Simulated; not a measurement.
**Mg started on a Hf site and Mg started on a Hf site, 3.40 Å apart on the ideal sites in monoclinic HfO2, 96 atoms, charge 0**

Method: DFT, PBEsol, PAW, plane waves.

Command:

```sh
dft run in.yaml --threads 8 --pin off --max-ram 118750MiB --runs-dir r --events-out ev --progress --plain --backend cuda --devices 0, --max-vram 170GiB
```

The input less its lattice and atoms (starting moments on atoms near the defect: 2 μB in all):

```yaml
crystal:
  symmetry: { detect: false }
kpoints:
  mp_grid: { grid: [1, 1, 1], shift: [0.25, 0.25, 0.25] }
hamiltonian:
  xc: pbesol
magnetization:
  spin_polarized: true
  initial_magnetization: 2
  spin_locking: { lock_magnetization: hard }
scf:
  occupations: { method: fermi_dirac, width: 0.01 }
relax:
  f_tol: 0.03
  max_steps: 80
  escape_saddle: false
  adjacent_minimum: "off"
output:
  forces: true
  eigenvalues: true
  populations: true
```

Start:

```
Hf Mg O
1.0
    10.19203    0.00000   -0.02812
     0.00000   10.35305    0.00000
    -1.73065    0.00000   10.39827
Hf Mg O
30 2 64
Direct
  0.13950 0.02132 0.10355
  0.13759 0.02009 0.60709
  0.13830 0.52108 0.10141
  0.13970 0.51989 0.60320
  0.63782 0.02142 0.10602
  0.63677 0.02433 0.60634
  0.63991 0.52248 0.10347
  0.36370 0.27182 0.14427
  0.35912 0.27415 0.64786
  0.36179 0.77032 0.14741
  0.36290 0.77012 0.64839
  0.85955 0.27250 0.14381
  0.86294 0.26819 0.64610
  0.85890 0.77333 0.14601
  0.86320 0.77406 0.64516
  0.36476 0.47653 0.39636
  0.36228 0.47844 0.89894
  0.35924 0.97953 0.39586
  0.36294 0.97786 0.89318
  0.86186 0.47635 0.39518
  0.85819 0.47942 0.89555
  0.86286 0.98073 0.39473
  0.86255 0.97928 0.89533
  0.13997 0.22652 0.35232
  0.13827 0.22793 0.85198
  0.13849 0.72800 0.35268
  0.13901 0.72808 0.85127
  0.63716 0.22824 0.35423
  0.63752 0.22975 0.85528
  0.64280 0.73004 0.85428
  0.63644 0.52157 0.60546
  0.64013 0.72618 0.35325
  0.03406 0.16860 0.17495
  0.03130 0.17003 0.66824
  0.03424 0.66812 0.17250
  0.03140 0.67014 0.67116
  0.53546 0.16554 0.17147
  0.53670 0.17000 0.67423
  0.53217 0.67116 0.16558
  0.53799 0.66591 0.66995
  0.46482 0.41355 0.07885
  0.46355 0.41862 0.57942
  0.46342 0.91758 0.07902
  0.46207 0.91790 0.57739
  0.96569 0.41731 0.07769
  0.96316 0.42132 0.57865
  0.96251 0.91829 0.07847
  0.96115 0.91631 0.58066
  0.46546 0.32870 0.32936
  0.46481 0.33035 0.82954
  0.46524 0.83491 0.32923
  0.46217 0.83123 0.82660
  0.96436 0.33025 0.32763
  0.96497 0.33041 0.82736
  0.96297 0.83035 0.32746
  0.96980 0.83295 0.82729
  0.03194 0.08092 0.42083
  0.03475 0.08304 0.91776
  0.03334 0.58299 0.42165
  0.03712 0.58157 0.92144
  0.53358 0.07928 0.42107
  0.53656 0.08285 0.91989
  0.53456 0.57902 0.42301
  0.53511 0.58027 0.92103
  0.22438 0.37964 0.24050
  0.22461 0.37636 0.73829
  0.22578 0.87879 0.24113
  0.22761 0.88085 0.74005
  0.72350 0.37719 0.23940
  0.72611 0.37741 0.73894
  0.72486 0.87962 0.23891
  0.72303 0.87867 0.74070
  0.27761 0.13006 0.01095
  0.27691 0.12927 0.51298
  0.27881 0.63001 0.00828
  0.27349 0.63289 0.50801
  0.77768 0.12845 0.00995
  0.77312 0.12819 0.50846
  0.77501 0.62822 0.01303
  0.77759 0.62642 0.51117
  0.27608 0.11971 0.26098
  0.27365 0.12120 0.75801
  0.27565 0.62066 0.25778
  0.27719 0.61756 0.76165
  0.77662 0.12090 0.25971
  0.77629 0.12382 0.75844
  0.77628 0.61913 0.26156
  0.77320 0.62366 0.75679
  0.22353 0.36807 0.49181
  0.22185 0.37140 0.99250
  0.22055 0.86585 0.48860
  0.22477 0.87096 0.98956
  0.72147 0.36764 0.48914
  0.72143 0.37380 0.98798
  0.72028 0.87083 0.48730
  0.72434 0.87097 0.99098
```

Steps:

```
 step  energy less the first (eV)  largest force component (eV/Å)
start                       0.000                           1.938
    1                      -1.241                           0.967
    2                      -1.681                           0.352
    3                      -1.787                           0.146
    4                      -1.800                           0.158
    5                      -1.814                           0.135
    6                      -1.824                           0.117
    7                      -1.831                           0.072
    8                      -1.834                           0.033
    9                      -1.836                           0.028
```

End:

```
Hf Mg O
1.0
    10.19203    0.00000   -0.02812
     0.00000   10.35305    0.00000
    -1.73065    0.00000   10.39827
Hf Mg O
30 2 64
Cartesian
  1.2233 0.2148 1.0768
  0.3696 0.2090 6.2808
  1.2168 5.3979 1.0664
  0.3639 5.3941 6.2757
  6.3471 0.2206 1.0740
  5.4979 0.1826 6.2588
  6.3449 5.3855 1.1051
  3.4277 2.7922 1.5029
  2.6026 2.8429 6.6757
  3.4085 7.9793 1.5302
  2.5905 7.9543 6.7064
  8.5141 2.8164 1.5116
  7.6291 2.8303 6.6884
  8.4772 7.9680 1.5097
  7.5962 7.9149 6.6543
  2.9523 4.9488 4.0785
  2.1227 4.9522 9.3135
  2.9844 10.1296 4.1097
  2.1377 10.1278 9.2987
  7.9963 5.0220 4.1215
  7.2086 4.9570 9.2735
  8.0640 10.1067 4.1051
  7.2230 10.1116 9.2893
  0.7677 2.3679 3.6838
  -0.0541 2.3616 8.8621
  0.7797 7.5426 3.6829
  -0.0665 7.5527 8.8679
  5.9161 2.3672 3.6914
  5.0601 2.3869 8.8531
  5.0457 7.5131 8.8421
  5.5112 5.3277 6.3123
  5.9657 7.6893 3.6381
  0.0441 1.7265 1.7847
  -0.8189 1.7120 6.9825
  0.0384 6.9072 1.7731
  -0.8040 6.9021 6.9757
  5.1363 1.7006 1.7814
  4.3060 1.7420 6.9431
  5.0472 6.7848 1.8227
  4.2913 6.8747 6.9531
  4.6239 4.2616 0.7779
  3.7735 4.3480 5.9102
  4.6325 9.4451 0.8058
  3.7450 9.4908 6.0121
  9.7027 4.3074 0.7853
  8.8547 4.3031 5.9967
  9.7018 9.4848 0.7892
  8.8721 9.4426 5.9884
  4.1901 3.4789 3.3961
  3.3416 3.4896 8.5602
  4.1508 8.6149 3.4080
  3.3213 8.6291 8.5916
  9.2568 3.4693 3.3978
  8.4455 3.4684 8.5818
  9.2750 8.6272 3.3908
  8.4169 8.6356 8.5765
  -0.3856 0.8529 4.3899
  -1.2476 0.8638 9.5797
  -0.3941 6.0386 4.3889
  -1.2385 6.0355 9.5738
  4.7093 0.8530 4.3654
  3.8464 0.8732 9.5625
  4.6293 6.2272 4.0450
  3.8088 6.0812 9.6281
  1.8615 3.9140 2.4828
  1.0179 3.9188 7.6791
  1.8435 9.1003 2.4856
  1.0127 9.0950 7.6923
  6.9348 3.9148 2.4895
  6.1313 3.8977 7.7206
  6.9919 9.1446 2.4628
  6.0829 9.0831 7.6800
  2.7984 1.3241 0.0955
  1.9310 1.3419 5.2972
  2.7858 6.5075 0.0940
  1.9294 6.4985 5.2819
  7.8951 1.3347 0.0870
  7.0337 1.3177 5.2913
  7.8712 6.4921 0.0878
  7.0254 6.4439 5.3189
  2.3529 1.2511 2.6998
  1.5161 1.2527 7.8904
  2.3090 6.4234 2.6805
  1.5038 6.4255 7.8952
  7.4613 1.2754 2.6982
  6.5995 1.2321 7.8843
  7.4855 6.4246 2.6432
  6.6531 6.4771 7.9612
  1.4145 3.8400 5.0799
  0.5706 3.8345 10.2843
  1.4414 9.0089 5.0887
  0.5708 9.0221 10.2911
  6.5445 3.7928 5.0740
  5.6532 3.8404 10.2971
  6.5549 9.0395 5.1108
  5.6627 9.0030 10.2657
```

The calculation finished and met its thresholds.

Time: 23 s of wall time on one NVIDIA GB200 with 8 processor threads, on a host shared with other runs; peak host memory 2.2 GiB.

(1) How much energy did the relaxation gain, and which atom moved most?

The moment started at 2 μB and ended at 2.0 μB; no other spin state is shown. The program warned that the state may not be the lowest. The one k point has no symmetry partners, which can distort the end along one axis.

Answers

(1) 1.84 eV in 9 steps, from a start with small random displacements; atom 63 (O) moved 0.42 Å, the median atom 0.04 Å (drift of the whole cell removed).
